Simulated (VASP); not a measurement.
Write the native input for VASP 6.6.1 that does the following.

```yaml
Task: single point
Functional: RPBE
Potentials_or_basis: VASP PAW PBE potentials, release 64 (Br, Tl_d)
Cutoff: 520 eV
k_mesh: 1 × 1 × 1
Occupations: gaussian, width 0.01 eV
Spin: no spin polarisation
Further_INCAR_settings: ALGO = Fast; EDIFF = 1e-06
```

The structure of BrTl lies in POSCAR:

```
TlBr
1.0
    9.0000000000      0.0000000000      0.0000000000
    0.0000000000      9.0000000000      0.0000000000
    0.0000000000      0.0000000000     12.0000000000
Br Tl
1 1
Direct
    0.5014444400      0.5023333300      0.3937420400
    0.5014444400      0.5023333300      0.6119246200
```

The input as run:

INCAR

```
PREC = Accurate
ENCUT = 520
EDIFF = 1E-6
ISMEAR = 0
SIGMA = 0.01
LREAL = False
LASPH = True
NELM = 100
ALGO = Fast
ISIF = 2
LWAVE = False
LCHARG = False
GGA = RP
```

KPOINTS

```
Automatic mesh
0
Gamma
  1 1 1
```

Potentials or basis: VASP PAW PBE potentials, release 64 (Br, Tl_d).

The run is started by

```console
$ cat potpaw_PBE.64/Br/POTCAR potpaw_PBE.64/Tl_d/POTCAR > POTCAR
$ mpirun -np 1 vasp_gam > vasp.out
```

Results of the run:

| Item | Value |
| --- | --- |
| Largest force | 0.599 eV/Å |
| Gap between the frontier levels | 3.83 eV |

Caveat: the PAW data sets were made with another functional, which shifts forces and pressure a little; spin-orbit coupling is left out, which as a rule narrows the gap of such compounds by several tenths of an eV.

Wall time 36 s on 1 thread of AMD EPYC 9R45 96-Core Processor (Zen 5), on a shared host, peak memory 0.79 GiB.
